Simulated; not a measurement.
Level of theory: DFT PBE, scalar-relativistic, plane waves, PAW. All cells share a 420 eV cutoff and Γ-centred k meshes spaced at most about 0.3 Å⁻¹ (about 0.25 or finer for metals, 2π included). Spin is collinear in cells that carry moments; the others ran without spin or lost their moments.

Temperature and zero-point effects are left out.

Question: Order these relaxed structures of Ru2Rh by energy, lowest first, with the energy over the lowest of them.
A. (no moments) Space group P6_3/mmc (No. 194), hexagonal, a = 2.724 Å, c = 12.944 Å. Ru is surrounded by 9 Ru at 2.61–2.72 Å and 3 Rh at 2.70 Å; around Rh lie 6 Ru at 2.70 Å and 6 Rh at 2.72 Å.
B. (no moments) Space group Fd-3m (No. 227), cubic, a = 7.088 Å. Ru has 6 Ru at 2.51 Å and 6 Rh at 2.94 Å; around Rh lie 12 Ru at 2.94 Å and 4 Rh at 3.07 Å.
C. (parallel moments up to 0.3 μB) Space group Fm-3m (No. 225), cubic, a = 5.842 Å. Ru has 4 Rh at 2.53 Å and 6 Ru at 2.92 Å; Rh is surrounded by 8 Ru at 2.53 Å.
D. (no moments) Space group P4/mmm (No. 123), tetragonal, a = 2.685 Å, c = 6.157 Å. Around Ru lie 1 Ru at 2.29 Å, 4 Ru at 2.68 Å and 4 Rh at 2.71 Å; Rh is surrounded by 4 Rh at 2.68 Å and 8 Ru at 2.71 Å.

Answer: A (0 meV/atom), D (370 meV/atom), B (573 meV/atom), C (903 meV/atom). Forms: A P6_3/mmc; D P4/mmm; B cubic Laves (C15) type, Fd-3m; C fluorite type, Fm-3m. Counting all near atoms (those within 1.25 times the shortest distance at each site; a plus sign parts nearer from farther groups): A has Ru 12, Rh 12; D has Ru 1+8, Rh 12; B has Ru 6+6, Rh 16; C has Ru 4+6, Rh 8. All come from invented guesses.

Another magnetic order may lie lower. Cells relaxed within their symmetry can be saddle points. Some structure types and database cells were kept out of the candidates from the start, so a known form may be missing.
